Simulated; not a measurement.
This is a relaxation of cell and atoms with a plane-wave code on Al3GaN4 as one 8-atom ordering (P-4m2) on the zincblende lattice; the level of theory is PBE. The starting cell was estimated from covalent radii.

```yaml
crystal:
  lattice:
    - [2.936611603, 0.0, 0.0]
    - [0.0, 2.936611603, 0.0]
    - [0.0, 0.0, 8.3059919127]
  atoms:
    - { symbol: Al, position: [0.0, 0.0, 0.75] }
    - { symbol: "N", position: [0.0, 0.5, 0.875] }
    - { symbol: Al, position: [0.5, 0.5, 0.0] }
    - { symbol: "N", position: [0.5, 0.0, 0.125] }
    - { symbol: Al, position: [0.0, 0.0, 0.25] }
    - { symbol: "N", position: [0.0, 0.5, 0.375] }
    - { symbol: Ga, position: [0.5, 0.5, 0.5] }
    - { symbol: "N", position: [0.5, 0.0, 0.625] }
kpoints:
  mp_grid: { grid: [8, 8, 4] }
hamiltonian:
  xc: pbe
scf:
  occupations: { method: fermi_dirac, width: 0.02 }
relax:
  f_tol: 0.005
  cell: {}
```

The trajectory has 11 recorded frames, each with fractional positions and then forces in eV/Å along x, y and z. Some frames, the last among them, repeat a geometry solved again on a basis re-selected at its cell; pressure is positive in compression.

Step 1: energy 0.0 meV/atom from step 1, largest force component 1.983 eV/Å, pressure +56.65 GPa; a = 2.937 Å, b = 2.937 Å, c = 8.306 Å, α = 90.00°, β = 90.00°, γ = 90.00°
```
Al 0.0000 0.0000 0.7500     0.000   0.000   0.064
N  0.0000 0.5000 0.8750     0.000   0.000  -0.054
Al 0.5000 0.5000 0.0000     0.000   0.000   0.000
N  0.5000 0.0000 0.1250     0.000   0.000   0.054
Al 0.0000 0.0000 0.2500     0.000   0.000  -0.064
N  0.0000 0.5000 0.3750     0.000   0.000  -1.983
Ga 0.5000 0.5000 0.5000     0.000   0.000   0.000
N  0.5000 0.0000 0.6250     0.000   0.000   1.983
```

Step 2: energy -221.5 meV/atom from step 1, largest force component 0.725 eV/Å, pressure +24.68 GPa; a = 3.029 Å, b = 3.029 Å, c = 8.556 Å, α = 90.00°, β = 90.00°, γ = 90.00°
```
Al 0.0000 0.0000 0.7529     0.000   0.000  -0.073
N  0.0000 0.5000 0.8764     0.000   0.000  -0.017
Al 0.5000 0.5000 0.0000     0.000   0.000   0.000
N  0.5000 0.0000 0.1236     0.000   0.000   0.017
Al 0.0000 0.0000 0.2471     0.000   0.000   0.073
N  0.0000 0.5000 0.3705     0.000   0.000  -0.725
Ga 0.5000 0.5000 0.5000     0.000   0.000   0.000
N  0.5000 0.0000 0.6295     0.000   0.000   0.725
```

Step 3: energy -290.3 meV/atom from step 1, largest force component 0.180 eV/Å, pressure +4.66 GPa; a = 3.108 Å, b = 3.108 Å, c = 8.777 Å, α = 90.00°, β = 90.00°, γ = 90.00°
```
Al 0.0000 0.0000 0.7537     0.000   0.000  -0.013
N  0.0000 0.5000 0.8768     0.000   0.000  -0.004
Al 0.5000 0.5000 0.0000     0.000   0.000   0.000
N  0.5000 0.0000 0.1232     0.000   0.000   0.004
Al 0.0000 0.0000 0.2463     0.000   0.000   0.013
N  0.0000 0.5000 0.3682     0.000   0.000  -0.180
Ga 0.5000 0.5000 0.5000     0.000   0.000   0.000
N  0.5000 0.0000 0.6318     0.000   0.000   0.180
```

Question: Estimate where the relaxation ends.

Answer:
Step 4: energy -293.2 meV/atom from step 1, largest force component 0.042 eV/Å, pressure +0.53 GPa; a = 3.128 Å, b = 3.128 Å, c = 8.828 Å, α = 90.00°, β = 90.00°, γ = 90.00°
```
Al 0.0000 0.0000 0.7541     0.000   0.000  -0.005
N  0.0000 0.5000 0.8769     0.000   0.000  -0.001
Al 0.5000 0.5000 0.0000     0.000   0.000   0.000
N  0.5000 0.0000 0.1231     0.000   0.000   0.001
Al 0.0000 0.0000 0.2459     0.000   0.000   0.005
N  0.0000 0.5000 0.3674     0.000   0.000  -0.042
Ga 0.5000 0.5000 0.5000     0.000   0.000   0.000
N  0.5000 0.0000 0.6326     0.000   0.000   0.042
```

Step 5: energy -293.1 meV/atom from step 1, largest force component 0.019 eV/Å, pressure +0.04 GPa; a = 3.133 Å, b = 3.133 Å, c = 8.818 Å, α = 90.00°, β = 90.00°, γ = 90.00°
```
Al 0.0000 0.0000 0.7542     0.000   0.000   0.015
N  0.0000 0.5000 0.8770     0.000   0.000  -0.005
Al 0.5000 0.5000 0.0000     0.000   0.000   0.000
N  0.5000 0.0000 0.1230     0.000   0.000   0.005
Al 0.0000 0.0000 0.2458     0.000   0.000  -0.015
N  0.0000 0.5000 0.3671     0.000   0.000   0.019
Ga 0.5000 0.5000 0.5000     0.000   0.000   0.000
N  0.5000 0.0000 0.6329     0.000   0.000  -0.019
```

Step 6: energy -293.1 meV/atom from step 1, largest force component 0.010 eV/Å, pressure -0.05 GPa; a = 3.131 Å, b = 3.131 Å, c = 8.836 Å, α = 90.00°, β = 90.00°, γ = 90.00°
```
Al 0.0000 0.0000 0.7543     0.000   0.000  -0.010
N  0.0000 0.5000 0.8770     0.000   0.000   0.003
Al 0.5000 0.5000 0.0000     0.000   0.000   0.000
N  0.5000 0.0000 0.1230     0.000   0.000  -0.003
Al 0.0000 0.0000 0.2457     0.000   0.000   0.010
N  0.0000 0.5000 0.3672     0.000   0.000  -0.002
Ga 0.5000 0.5000 0.5000     0.000   0.000   0.000
N  0.5000 0.0000 0.6328     0.000   0.000   0.002
```

Step 7: energy -293.1 meV/atom from step 1, largest force component 0.000 eV/Å, pressure 0.00 GPa; a = 3.131 Å, b = 3.131 Å, c = 8.833 Å, α = 90.00°, β = 90.00°, γ = 90.00°
```
Al 0.0000 0.0000 0.7542     0.000   0.000   0.000
N  0.0000 0.5000 0.8770     0.000   0.000   0.000
Al 0.5000 0.5000 0.0000     0.000   0.000   0.000
N  0.5000 0.0000 0.1230     0.000   0.000   0.000
Al 0.0000 0.0000 0.2458     0.000   0.000   0.000
N  0.0000 0.5000 0.3672     0.000   0.000   0.000
Ga 0.5000 0.5000 0.5000     0.000   0.000   0.000
N  0.5000 0.0000 0.6328     0.000   0.000   0.000
```

Step 8: energy -308.9 meV/atom from step 1, largest force component 0.002 eV/Å, pressure +1.92 GPa; a = 3.131 Å, b = 3.131 Å, c = 8.833 Å, α = 90.00°, β = 90.00°, γ = 90.00°
```
Al 0.0000 0.0000 0.7542     0.000   0.000  -0.001
N  0.0000 0.5000 0.8770     0.000   0.000   0.000
Al 0.5000 0.5000 0.0000     0.000   0.000   0.000
N  0.5000 0.0000 0.1230     0.000   0.000   0.000
Al 0.0000 0.0000 0.2458     0.000   0.000   0.001
N  0.0000 0.5000 0.3672     0.000   0.000   0.002
Ga 0.5000 0.5000 0.5000     0.000   0.000   0.000
N  0.5000 0.0000 0.6328     0.000   0.000  -0.002
```

Step 9: energy -309.2 meV/atom from step 1, largest force component 0.001 eV/Å, pressure +0.13 GPa; a = 3.141 Å, b = 3.141 Å, c = 8.859 Å, α = 90.00°, β = 90.00°, γ = 90.00°
```
Al 0.0000 0.0000 0.7542     0.000   0.000   0.000
N  0.0000 0.5000 0.8770     0.000   0.000   0.001
Al 0.5000 0.5000 0.0000     0.000   0.000   0.000
N  0.5000 0.0000 0.1230     0.000   0.000  -0.001
Al 0.0000 0.0000 0.2458     0.000   0.000   0.000
N  0.0000 0.5000 0.3672     0.000   0.000   0.000
Ga 0.5000 0.5000 0.5000     0.000   0.000   0.000
N  0.5000 0.0000 0.6328     0.000   0.000   0.000
```

Step 10: energy -309.2 meV/atom from step 1, largest force component 0.000 eV/Å, pressure 0.00 GPa; a = 3.142 Å, b = 3.142 Å, c = 8.861 Å, α = 90.00°, β = 90.00°, γ = 90.00°
```
Al 0.0000 0.0000 0.7542     0.000   0.000   0.000
N  0.0000 0.5000 0.8770     0.000   0.000   0.000
Al 0.5000 0.5000 0.0000     0.000   0.000   0.000
N  0.5000 0.0000 0.1230     0.000   0.000   0.000
Al 0.0000 0.0000 0.2458     0.000   0.000   0.000
N  0.0000 0.5000 0.3672     0.000   0.000   0.000
Ga 0.5000 0.5000 0.5000     0.000   0.000   0.000
N  0.5000 0.0000 0.6328     0.000   0.000   0.000
```

Step 11: energy -309.5 meV/atom from step 1, largest force component 0.000 eV/Å, pressure +0.01 GPa; a = 3.142 Å, b = 3.142 Å, c = 8.861 Å, α = 90.00°, β = 90.00°, γ = 90.00°
```
Al 0.0000 0.0000 0.7542     0.000   0.000   0.000
N  0.0000 0.5000 0.8770     0.000   0.000   0.000
Al 0.5000 0.5000 0.0000     0.000   0.000   0.000
N  0.5000 0.0000 0.1230     0.000   0.000   0.000
Al 0.0000 0.0000 0.2458     0.000   0.000   0.000
N  0.0000 0.5000 0.3672     0.000   0.000   0.000
Ga 0.5000 0.5000 0.5000     0.000   0.000   0.000
N  0.5000 0.0000 0.6328     0.000   0.000   0.000
```

The walk took 9 steps, besides SCFs solved again on a fresh basis, and changed the volume by +22.1 %. The last SCF, on a fresh basis, lies 310 meV an atom below the first. Final cell: the symmetry is P-4m2 (No. 115, tetragonal); a = 3.142 Å, c = 8.861 Å in the conventional setting, 10.93 Å³ an atom. Al is surrounded by 4 N at 1.90–1.91 Å; N is surrounded by 4 Al at 1.91 Å; Al is surrounded by 4 N at 1.91 Å; N is surrounded by 2 Al at 1.90 Å and 2 Ga at 1.96 Å; Ga is surrounded by 4 N at 1.96 Å.

Command: `dft run input.yaml --threads 4 --pin off --max-ram 6451MiB --backend cpu --events-out ev --progress --plain --runs-dir out`. Wall time 24 s on 4 threads of Arm Neoverse V1 (shared host); peak host memory 0.42 GiB.

(Calculated; spin-unpolarised; the phase may be known or hypothetical.)
